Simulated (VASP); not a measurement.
# Si12Ni2H (an interface model) in VASP: relaxation of the atoms with PBEsol

Aim: the relaxation of the atoms of Si12Ni2H (an interface model) with PBEsol.

Everything below comes from runs of VASP 6.6.1. Logs are shortened: lines on timing, memory, paths and dates and some standing lists are left out, and cuts for length are marked.

### 1 Starting point

The cell holds a interface, 15 atoms: a = 3.844 Å, b = 3.844 Å, c = 30.518 Å, α = 90.00°, β = 90.00°, γ = 120.00°.

The cell was built by a generator and needn't be a form met in nature.

### 2 Relaxation of the atoms, PBEsol

INCAR

```
PREC = Accurate ; ENCUT = 520
EDIFF = 1E-6 ; ISMEAR = 1
SIGMA = 0.1 ; LREAL = F
LASPH = T ; NELM = 120
ALGO = Normal ; ISIF = 2
LWAVE = F ; LCHARG = F
LDIPOL = T ; IDIPOL = 3
DIPOL = 0.5 0.5 0.524 ; GGA = PS
IBRION = 2 ; NSW = 90
EDIFFG = -0.02 ; KPAR = 4
```

KPOINTS

```
Automatic mesh
0
Gamma
  10 10 1
```

POSCAR

```
Si12Ni2H
1.0
    3.8436203400      0.0000000000      0.0000000000
   -1.9218101200      3.3286729000      0.0000000000
    0.0000000000      0.0000000000     30.5182783600
Si Ni H
12 2 1
Direct
    0.0000000000      0.0000000000      0.2457543600
    0.6666670000      0.3333330000      0.2714628700
    0.6666670000      0.3333330000      0.3485883900
    0.3333330000      0.6666670000      0.3742968900
    0.3333330000      0.6666670000      0.4514224100
    0.0000000000      0.0000000000      0.4771309200
    0.0000000000      0.0000000000      0.5542531600
    0.6666670000      0.3333330000      0.5799616700
    0.6666670000      0.3333330000      0.6520496100
    0.0000000000      1.0000000000      0.7025007600
    0.3333340000      0.6666660000      0.7529486400
    0.6666670000      0.3333330000      0.8033965100
    0.3333340000      0.6666660000      0.6772735500
    0.0000000000      1.0000000000      0.7781693000
    0.0000000000      0.0000000000      0.1966034900
```

Potentials or basis: VASP PAW PBE potentials, release 64 (Si, Ni, H).

Run with:

```
> cat potpaw_PBE.64/Si/POTCAR potpaw_PBE.64/Ni/POTCAR potpaw_PBE.64/H/POTCAR > POTCAR
> mpirun -np 4 vasp_std > vasp.out
```

OUTCAR:

```text
PREC = Accurate
   ENCUT = 520
   EDIFF = 1E-6
   ISMEAR = 1
   LREAL = F
   LASPH = T
   NELM = 120
   ISIF = 2
   GGA = PS
   IBRION = 2
   NSW = 90
   EDIFFG = -0.02

 ion  position               nearest neighbor table
   1  0.000  0.000  0.246-  15 1.50   2 2.35   2 2.35   2 2.35
   2  0.667  0.333  0.271-   1 2.35   1 2.35   1 2.35   3 2.35
   3  0.667  0.333  0.349-   4 2.35   4 2.35   4 2.35   2 2.35
   4  0.333  0.667  0.374-   3 2.35   3 2.35   3 2.35   5 2.35
   5  0.333  0.667  0.451-   6 2.35   6 2.35   6 2.35   4 2.35
   6  0.000  0.000  0.477-   7 2.35   5 2.35   5 2.35   5 2.35
   7  0.000  0.000  0.554-   6 2.35   8 2.35   8 2.35   8 2.35
   8  0.667  0.333  0.580-   9 2.20   7 2.35   7 2.35   7 2.35
   9  0.667  0.333  0.652-   8 2.20  13 2.35  13 2.35  13 2.35  10 2.70  10 2.70  10 2.70
  10  0.000  0.000  0.703-  14 2.31  13 2.35  13 2.35  13 2.35  11 2.70  11 2.70  11 2.70   9 2.70
                             9 2.70   9 2.70
  11  0.333  0.667  0.753-  13 2.31  14 2.35  14 2.35  14 2.35  12 2.70  10 2.70  10 2.70  12 2.70
                            12 2.70  10 2.70
  12  0.667  0.333  0.803-  14 2.35  14 2.35  14 2.35  11 2.70  11 2.70  11 2.70
  13  0.333  0.667  0.677-  11 2.31   9 2.35   9 2.35   9 2.35  10 2.35  10 2.35  10 2.35
  14  0.000  0.000  0.778-  10 2.31  11 2.35  11 2.35  11 2.35  12 2.35  12 2.35  12 2.35
  15  0.000  0.000  0.197-   1 1.50

  LATTYP: Found a hexagonal cell.
 ALAT       =     3.8436203400
 C/A-ratio  =     7.9399825322

  Lattice vectors:

 A1 = (   3.8436203400,   0.0000000000,   0.0000000000)
 A2 = (  -1.9218101200,   3.3286729000,   0.0000000000)
 A3 = (   0.0000000000,   0.0000000000,  30.5182783600)

Analysis of symmetry for initial positions (statically):
=====================================================================
 Subroutine PRICEL returns:
 Original cell was already a primitive cell.

 Routine SETGRP: Setting up the symmetry group for a
 hexagonal supercell.

 Subroutine GETGRP returns: Found  6 space group operations
 (whereof  6 operations were pure point group operations)
 out of a pool of 24 trial point group operations.

The static configuration has the point symmetry C_3v.

Analysis of symmetry for dynamics (positions and initial velocities):
=====================================================================
 Subroutine PRICEL returns:
 Original cell was already a primitive cell.

 Routine SETGRP: Setting up the symmetry group for a
 hexagonal supercell.

 Subroutine GETGRP returns: Found  6 space group operations
[... 152 lines left out ...]
  energy-cutoff  :      520.00
  volume of cell :      390.46
 maximum number of plane-waves:     10575
 NGX is ok and might be reduce to    30
   NGX = 15   NGY = 15   NGZ =113

 dipolmoment           0.000000      0.000000     -0.652642 electrons x Angstroem

--------------------------------------- Ionic step        1  -------------------------------------------

 number of electron      68.9999989 magnetization

 Free energy of the ion-electron system (eV)
  ---------------------------------------------------
  ext. energy  EPLUGINS =         0.00000000
  ---------------------------------------------------
  free energy    TOTEN  =       -85.39339622 eV

  energy without entropy =      -85.38717457  energy(sigma->0) =      -85.39132234

------------------------ aborting loop because EDIFF is reached ----------------------------------------

 vacuum level on the upper side and lower side of the slab       (xc-potential included)        -0.380        -0.661

  FORCE on cell =-STRESS in cart. coord.  units (eV):
  Direction    XX          YY          ZZ          XY          YZ          ZX
  --------------------------------------------------------------------------------------
  -------------------------------------------------------------------------------------
  Total       -4.6370767     -4.6370768      1.7658552     -0.0000001      0.0000000      0.0000000
  in kB      -19.0275656    -19.0275661      7.2459285     -0.0000003      0.0000000      0.0000000
  external PRESSURE =     -10.2697344 kB  Pullay stress =       0.0000000 kB
[... 128 lines left out ...]
  FREE ENERGIE OF THE ION-ELECTRON SYSTEM (eV)
  ---------------------------------------------------
  free  energy   TOTEN  =       -85.5548924080 eV

  energy  without entropy=      -85.5505768991  energy(sigma->0) =      -85.55345391

[... ionic steps 4 to 9 ...]

--------------------------------------- Ionic step       10  -------------------------------------------

 number of electron      68.9999995 magnetization

------------------------ aborting loop because EDIFF is reached ----------------------------------------
[... 93 lines left out ...]
--------------------------------------- Ionic step       12  -------------------------------------------

 number of electron      68.9999996 magnetization

 dipolmoment           0.000000      0.000000      0.033392 electrons x Angstroem

 Free energy of the ion-electron system (eV)
  ---------------------------------------------------
  ext. energy  EPLUGINS =         0.00000000
  ---------------------------------------------------
  free energy    TOTEN  =       -85.62256298 eV

  energy without entropy =      -85.62338917  energy(sigma->0) =      -85.62283838

 E-fermi :   2.7680     XC(G=0):  -6.9291

 val. band max:        2.6508659888   @ k =   0.1000   0.1000   0.0000
 cond. band min:       2.8123992937   @ k =   0.2000   0.1000   0.0000
 fundamental gap:      0.1615333049
 Fermi energy:         2.7680490047

 k-point     1 :       0.0000    0.0000    0.0000
  band No.  band energies     occupation
      1     -10.1384      2.00000
      2      -9.3702      2.00000
      3      -8.9867      2.00000
      4      -8.5322      2.00000
      5      -8.0909      2.00000
      6      -7.5033      2.00000
[... 619 lines left out ...]
     41       5.4556      0.00000
     42       5.7945      0.00000

------------------------ aborting loop because EDIFF is reached ----------------------------------------

 vacuum level on the upper side and lower side of the slab       (xc-potential included)         0.223        -0.244

  FORCE on cell =-STRESS in cart. coord.  units (eV):
  Direction    XX          YY          ZZ          XY          YZ          ZX
  --------------------------------------------------------------------------------------
  -------------------------------------------------------------------------------------
  Total       -2.3484323     -2.3484323      0.1249022     -0.0000000      0.0000000      0.0000000
  in kB       -9.6364482     -9.6364484      0.5125178     -0.0000001      0.0000000      0.0000000
  external PRESSURE =      -6.2534596 kB  Pullay stress =       0.0000000 kB
[... 30 lines left out ...]
  FREE ENERGIE OF THE ION-ELECTRON SYSTEM (eV)
  ---------------------------------------------------
  free  energy   TOTEN  =       -85.6225629836 eV

  energy  without entropy=      -85.6233891735  energy(sigma->0) =      -85.62283838

 reached required accuracy - stopping structural energy minimisation

 vacuum level on the upper side and lower side of the slab         7.529         7.053
```

OSZICAR:

```text
N       E                     dE             d eps       ncg     rms          rms(c)
DAV:   1     0.377454427413E+03    0.37745E+03   -0.26035E+04  1176   0.137E+03
DAV:   2    -0.498883885478E+02   -0.42734E+03   -0.41306E+03  1312   0.281E+02
DAV:   3    -0.894355682052E+02   -0.39547E+02   -0.38730E+02  1472   0.967E+01
DAV:   4    -0.910484126932E+02   -0.16128E+01   -0.16012E+01  1624   0.199E+01
[... 165 lines left out ...]
DAV:   3    -0.856225699985E+02   -0.30406E-05   -0.79283E-05  1816   0.148E-01    0.208E-02
DAV:   4    -0.856225656820E+02    0.43165E-05   -0.81115E-05  1904   0.182E-01    0.165E-02
DAV:   5    -0.856225644752E+02    0.12068E-05   -0.15291E-05  1718   0.630E-02    0.616E-03
DAV:   6    -0.856225630079E+02    0.14672E-05   -0.12353E-05  1264   0.580E-02    0.324E-03
DAV:   7    -0.856225629836E+02    0.24301E-07   -0.18926E-06   964   0.226E-02
  12 F= -.85622563E+02 E0= -.85622838E+02  d E =-.145066E-03
```

It took 10 min on 4 MPI ranks of AMD EPYC 9R45 (Zen 5), shared host; peak memory 0.66 GiB.

Results:

```
Free energy                  : -85.6226 eV
Energy gained by relaxing    : 15.3 meV/atom
Ionic steps                  : 12
Largest force after relaxing : 0.019 eV/Å
Band gap on the k mesh       : none (metal or under the smearing width)
```

Forces on the atoms (eV/Å):
```
Si   0.000  0.000  0.012
Si   0.000  0.000 -0.019
Si   0.000  0.000 -0.011
Si   0.000  0.000  0.005
Si   0.000  0.000 -0.001
Si   0.000  0.000  0.008
Si   0.000  0.000  0.015
Si   0.000  0.000  0.006
Si   0.000  0.000 -0.002
Si   0.000  0.000 -0.009
Si   0.000  0.000  0.004
Si   0.000  0.000  0.002
Ni   0.000  0.000 -0.002
Ni   0.000  0.000  0.000
H    0.000  0.000 -0.010
```

Step by step:
```tsv
step	energy change (eV)	largest force (eV/Å)	pressure (GPa)
1	0.0000	1.8150	-1.03
2	-0.1614	0.5461	-1.07
3	-0.1615	0.5496	-1.08
4	-0.2016	0.3007	-0.93
5	-0.2187	0.3730	-0.73
6	-0.2234	0.2985	-0.67
7	-0.2251	0.0979	-0.69
8	-0.2276	0.0634	-0.67
9	-0.2280	0.0812	-0.64
10	-0.2290	0.0270	-0.63
11	-0.2290	0.0279	-0.60
12	-0.2292	0.0191	-0.63
```

Final structure:
```
Si Ni H
1.0
     3.84362    0.00000    0.00000
    -1.92181    3.32867    0.00000
     0.00000    0.00000   30.51828
Si Ni H
12 2 1
Direct
  0.00000 0.00000 0.24631
  0.66667 0.33333 0.27124
  0.66667 0.33333 0.34820
  0.33333 0.66667 0.37379
  0.33333 0.66667 0.45084
  0.00000 0.00000 0.47642
  0.00000 0.00000 0.55363
  0.66667 0.33333 0.57893
  0.66667 0.33333 0.65571
  0.00000 0.00000 0.70034
  0.33333 0.66667 0.75573
  0.66667 0.33333 0.80006
  0.33333 0.66667 0.68068
  0.00000 0.00000 0.77702
  0.00000 0.00000 0.19691
```

Caveat: the PAW data sets were made with another functional, which shifts forces and pressure a little.
